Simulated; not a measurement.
Input

```yaml
crystal:
  lattice:
    - [3.0350051858, 0.0, 0.0]
    - [-1.5175025929, 2.6283915915, 0.0]
    - [0.0, 0.0, 10.3295028175]
  atoms:
    - { symbol: As, position: [0.0, 1.0, 0.0] }
    - { symbol: As, position: [0.0, 1.0, 0.5] }
    - { symbol: As, position: [0.3333333333, 0.6666666667, 0.25] }
    - { symbol: As, position: [0.6666666667, 0.3333333333, 0.75] }
hamiltonian:
  xc: r2scan
  pseudopotentials:
    kind: paw
    paw:
      As: "pseudopotentials/As.paw"
basis:
  ecutwfc: 500
  fft_grid_basis: typed
kpoints:
  mp_grid: { grid: [14, 14, 4], shift: [0, 0, 0] }
magnetization:
  spin_polarized: false
scf:
  occupations: { method: fermi_dirac, width: 0.1 }
  lower_state_search: "off"
output:
  stress: true
```

Terminal output

```
Engine: dft, x86_64-unknown-linux-gnu
Pseudopotentials: kind: paw
Pseudopotential: As, paw, valence charge 15, recommended cutoff 500 eV (meta_gga) 
Functional definition: r2SCAN
  parameter k0 = 0.174
  parameter k1 = 0.065
  parameter a1 = 4.9479
  exchange = r2scan_x(k0 = k0, k1 = k1, a1 = a1)
  correlation = r2scan_c
Crystal: 4 atoms, lattice volume = 82.400 Å³
Basis set: ecut = 500 eV, 2125 PW (Γ), exchange–correlation on 96×96×320 points (64 copies of the dense FFT grid, shifted against one another)
Bands: 35, of which v1, the nominal top of the filled ones, is band 30 counted from 1 (29 counted from 0)
Symmetry: 24 space group operations
Space group: P63/mmc (ITA 194), of the structure as read, at distance tolerance 4.4e-5 Å
k-points: 72 of 784
Non-local potential: As, projectors of the file, l = 0: 2, l = 1: 2, l = 2: 3, l = 3: 1
PAW form: soft (Blöchl's): semilocal exchange-correlation on the pseudo side does not see the compensation charge
PAW frozen core: As, regenerated for the run's functional (the file was generated under x = pbe(κ = 0.804, μ = 0.2195149727645171), c = pbe(β = 0.06672455060314922))
PAW one-centre angular grid: As, 590 points (default); XC on 160 Gauss nodes
Initial density: superposition of atomic densities (neutral atoms: chi_scale 0, normalization atom), corrected by the library's trained network
Initial wavefunctions: pseudopotential atomic-orbital guess
Functional: x = r2scan, c = r2scan; τ floored in thin density (d = 2e-4 eV/Å³)
SCF iter   1: F=-19455.364169 eV  HF=-19455.355287 eV  |F-HF|=8.88e-3  |Δ(HF+E_count)|=         —  Δρ=2.74e-3  dr2=4.34e-3  dr2_τ=1.62e-3  ethr=1.77e-3  ⟨swp⟩=5.3  Hψ=9122  notcnv=0
SCF iter   2: F=-19455.374478 eV  HF=-19455.372855 eV  |F-HF|=1.62e-3  |Δ(HF+E_count)|=   1.76e-2  Δρ=1.63e-3  dr2=1.99e-3  dr2_τ=2.63e-5  ethr=7.23e-6  ⟨swp⟩=2.0  Hψ=5802  notcnv=0  defer=23
SCF iter   3: F=-19455.374816 eV  HF=-19455.374116 eV  |F-HF|=7.01e-4  |Δ(HF+E_count)|=   1.26e-3  Δρ=1.08e-3  dr2=9.62e-4  dr2_τ=1.10e-5  ethr=3.31e-6  ⟨swp⟩=2.0  Hψ=3071  notcnv=0  defer=23
SCF iter   4: F=-19455.375039 eV  HF=-19455.375026 eV  |F-HF|=1.22e-5  |Δ(HF+E_count)|=   9.11e-4  Δρ=1.80e-4  dr2=2.02e-5  dr2_τ=4.73e-7  ethr=1.60e-6  ⟨swp⟩=2.0  Hψ=3506  notcnv=0  defer=23
SCF iter   5: F=-19455.375043 eV  HF=-19455.375042 eV  |F-HF|=5.49e-7  |Δ(HF+E_count)|=   1.59e-5  Δρ=4.06e-5  dr2=1.63e-6  dr2_τ=1.95e-8  ethr=3.37e-8  ⟨swp⟩=3.0  Hψ=5101  notcnv=0  defer=23
SCF iter   6: F=-19455.375043 eV  HF=-19455.375043 eV  |F-HF|=2.37e-7  |Δ(HF+E_count)|=   1.02e-6  Δρ=1.28e-5  dr2=1.58e-7  dr2_τ=3.65e-9  ethr=2.71e-9  ⟨swp⟩=2.0  Hψ=4659  notcnv=0  defer=23
SCF iter   7: F=-19455.375043 eV  HF=-19455.375043 eV  |F-HF|=4.42e-8  |Δ(HF+E_count)|=   4.93e-8  Δρ=6.79e-6  dr2=3.31e-8  dr2_τ=4.22e-10  ethr=1.67e-10  ⟨swp⟩=4.0  Hψ=7978  notcnv=0
SCF 1 converged in 7 iterations: F = -19455.375043 eV  dr2 = 3.31e-8
SCF converged after 7 iterations
Free energy (F): -19455.375043 eV
Harris-Foulkes:  -19455.375043 eV  (|F-HF|=4.42e-8)
Internal energy: -19455.305428 eV  (E = F + TS)
E sigma→0 (E₀):  -19455.340236 eV
Entropy (-TS):   -0.069615 eV (-17.404 meV/atom)
Fermi energy:    11.120236 eV
--- Per-component energies (eV) ---
  E_band       = -941.626187
  E_kinetic    = 402.265139
  E_local      = -6095.078227  (includes V_loc(G=0)·N_el)
  E_nonlocal   = -2682.919532
  E_hartree    = 3430.367966
  E_xc         = -293.167777
  E_vxc        = -334.271088  (∫ρ·V_xc dr)
  E_paw        = -7385.432400  (= ΣΔE_a)
  E_vpaw       = 889.124222  (= ΣTr[D̂ρ^β])
  E_aug_tail   = -0.000023  (compensation charges beyond the density's cutoff)
  E_vtau       = 18.515426  (kinetic-family band-sum trace: ∫τ·v_τ [+ j·A + Jᵃ·Aᵃ] dr)
  E_ewald      = -6825.510943
  E_core_change = -5.829631  (= ΣΔE_core)
  E_smearing   = -0.069615  (= −TS)
  E_closure    = 0.000000  (closes the sum)
  Σ components = -19455.375043   (vs F -19455.375043, Δ=0.00e0)
--- Stress (GPa, compression-positive) ---
       -6.075776      -0.000000       0.000000
        0.000000      -6.075776      -0.000000
        0.000000      -0.000000      -4.683153
  P = ⅓ Tr σ = -5.6116 GPa (-56.116 kbar)
```

Launched by

```sh
dft run input.yaml --threads 1 --pin off --max-ram 3584MiB --backend cpu --events-out ev --progress --plain --runs-dir out
```

On 1 thread of Intel(R) Xeon(R) Platinum 8259CL CPU @ 2.50GHz (Skylake/Cascade Lake) (shared host) this took about 22 s of wall time and 22 s of CPU time.
